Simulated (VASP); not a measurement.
The system is GaSb.

```xyz
2
Lattice="-0.0763 3.0659 3.0659 3.0659 -0.0763 3.0659 2.9895 2.9895 0.0000" Properties=species:S:1:pos:R:3 pbc="T T T"
Ga    0.0000    0.0000   -0.0203
Sb    1.4948    1.4948    1.5532
```

The cell was built by a generator and needn't be a form met in nature.

The cell isn't the ideal one: shear_xy strain -5.0%.

Base run:

| Item | Value |
| --- | --- |
| Program | VASP 6.6.1 |
| Functional | PBE |
| Potentials or basis | VASP PAW PBE potentials, release 64 (Ga_d, Sb) |
| Cutoff | 520 eV |
| k mesh | 8 × 8 × 8 |
| Occupations | fermi-dirac, width 0.02 eV |
| Spin | no spin polarisation |

Its results: band gap on the k mesh 0.08 eV, indirect (least direct gap 0.11 eV); pressure 2.1 GPa; largest force 0.051 eV/Å.

Q: The run is repeated on the same cell with these changes: functional from PBE to r2SCAN; further incar settings from ALGO = Normal; EDIFF = 1e-06; NBANDS = 16 to ALGO = Normal; EDIFF = 1e-07; NBANDS = 16. What comes out?

A: Band gap on the k mesh 0.18 eV, direct; pressure 0.2 GPa; largest force 0.008 eV/Å.

Caveats: spin-orbit coupling is left out, which moves the levels of the heavy elements; the PAW data sets were made with another functional, which shifts forces and pressure a little (some runs).

A k mesh can miss the band edges.

Wall-clock times with 2 atoms in the input: PBE single point, 43 s; r2SCAN single point, 3.5 min. They ran on one MPI rank of Intel Xeon Platinum 8559C (Emerald Rapids). Launch command: `mpirun -np 1 vasp_std > vasp.out`. This isn't a like-for-like benchmark. The hosts were shared, so the times are rough.
